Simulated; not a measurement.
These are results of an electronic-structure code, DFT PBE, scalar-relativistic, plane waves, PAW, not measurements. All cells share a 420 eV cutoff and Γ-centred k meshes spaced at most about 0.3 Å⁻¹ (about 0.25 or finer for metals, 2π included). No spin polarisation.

Temperature and zero-point effects are left out.

Question: Order these relaxed structures of ScIn2Sb3 by energy, lowest first, with the energy over the lowest of them.
A.

```
CELL_PARAMETERS angstrom
4.55635 0.00000 0.00000
-2.27817 3.94591 0.00000
0.00000 0.00000 11.14591
ATOMIC_POSITIONS crystal
Sc 0.00000 0.00000 0.19187
In 0.00000 0.00000 0.90087
In 0.66667 0.33333 0.55350
Sb 0.33333 0.66667 0.02284
Sb 0.00000 0.00000 0.64785
Sb 0.66667 0.33333 0.30007
```

B.

```
CELL_PARAMETERS angstrom
2.05857 -8.93009 0.00000
2.05857 8.93009 0.00000
0.00000 0.00000 4.58415
ATOMIC_POSITIONS crystal
Sc 0.00000 0.00000 0.00000
In 0.17990 0.82010 0.50000
In 0.82010 0.17990 0.50000
Sb 0.50000 0.50000 0.50000
Sb 0.37125 0.62875 0.00000
Sb 0.62875 0.37125 0.00000
```

C.

```
CELL_PARAMETERS angstrom
4.31565 0.00000 0.00000
0.00000 4.31565 0.00000
0.00000 0.00000 8.83598
ATOMIC_POSITIONS crystal
Sc 0.00000 0.00000 0.35051
In 0.50000 0.00000 0.98295
In 0.00000 0.50000 0.98295
Sb 0.50000 0.00000 0.61150
Sb 0.00000 0.50000 0.61150
Sb 0.50000 0.50000 0.27539
```

Answer: A (0 meV/atom), B (27 meV/atom), C (51 meV/atom). Forms: A P3m1; B Cmmm; C P4mm. Counting Sb atoms around In and Sc (those within 1.25 times the shortest such distance or 1.15 times the sum of covalent radii, 1.27 where that leaves under three; a plus sign parts nearer from farther groups): A has Sc 3+3, In 4; B has Sc 8, In 4+2; C has Sc 8, In 3. C holds Sb–Sb nets (shortest 3.05 Å) (bonds between like non-metal atoms; other contacts aren't counted). All come from invented guesses.

The k mesh leaves some 4 meV/atom of noise in the energy of each metallic cell. These runs have no spin–orbit coupling, which can matter for Sb. Cells relaxed within their symmetry can be saddle points. Some types were kept out of the candidates beforehand, so the set may lack a known form.
